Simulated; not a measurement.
## Yb vacancy in YbCuAs2

All numbers are calculated (PBEsol, no spin polarisation, no spin-orbit coupling; PAW set soft_2, 420 eV, k-mesh 3×3×2 shifted by half a step), not measured.

The relaxed host crystal (no gap at this level of theory):

```xyz
8
Lattice="3.8779 0.0000 0.0000 0.0000 3.8779 0.0000 0.0000 0.0000 9.4331" Properties=species:S:1:pos:R:3 pbc="T T T"
Yb    1.9389    0.0000    2.2557
Yb    0.0000    1.9389    7.1774
Cu    0.0000    0.0000    4.7166
Cu    1.9389    1.9389    4.7166
As    0.0000    0.0000    0.0000
As    1.9389    1.9389    0.0000
As    1.9389    0.0000    6.2167
As    0.0000    1.9389    3.2164
```

Supercell of 32 atoms, rows of the matrix [[0,-2,0],[2,0,0],[0,0,1]] times the cell vectors; Yb vacancy at (0.500, 0.000, 0.239) in fractions of the cell above. Atoms are relaxed at the host's cell. The cell loses 1 of its 8 Yb, so this is a heavily defective crystal.

Problem. How does the lattice relax around the defect?

Solution. Distances from the empty Yb site (Å), by shell of the perfect crystal:

```csv
shell,perfect crystal,"relaxed, charge 0"
4 As,2.91,2.90
4 As,2.97,2.92
4 Cu,3.13,3.10
```

| charge | gap of the cell on the mesh (eV) |
| --- | --- |
| 0 | 0.00 |

Formation energy of the neutral defect: 4.31 eV, taking atoms from and to the elements' standard states (no corrections for gases), so it belongs to those chemical potentials alone.

Caveats: 4f shell without a U, which puts 4f levels too near the Fermi level; small supercell, so energies and levels can be off by tenths of an eV; the atoms kept the symmetry of the start, so a distorted state could lie lower.

Wall times, where recorded: PBEsol single point (32 atoms), 12 s; PBEsol cell relaxation (2 runs, 8 atoms), 17 to 25 s each; PBEsol relaxation (31 atoms), 1.8 min. They ran on 8 threads of Arm Neoverse V2. Launch command: `dft run input.yaml --threads 8 --pin off --max-ram 14336MiB --backend cpu --events-out ev --progress --plain --runs-dir out`. Each time covers all that its run computed. The machines were shared with other jobs. The program was a development build.
